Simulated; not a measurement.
A single layer of Ta₂C after relaxation (a trial structure of the M2X type):

```
Ta C
1.0
     3.06681    0.00000    0.00000
    -1.53340    2.65593    0.00000
     0.00000    0.00000   30.00000
Ta C
2 1
Direct
  0.33333 0.66667 0.54060
  0.66667 0.33333 0.45940
  0.00000 0.00000 0.50000
```

Method: DFT PBE+D3(BJ), scalar-relativistic, plane waves, PAW. Plane waves to 420 eV, a k mesh through Γ of 15×15×1 on the computed 3-atom cell and Gaussian smearing (0.10 eV); no spin polarisation. No periodic images along c.

```yaml
Band_gap_on_the_sampled_k_points: none (metal)
Work_function: 4.78 eV
Bader_charges_e: Ta1 0.98, Ta2 0.98, C3 -1.95
```

Spin–orbit coupling is left out, which can shift energies with elements as heavy as these.

The PBE+D3(BJ) single point behind this (3 atoms in its input) took 84 s (wall time) on one thread (processor not recorded). The program was a development build.
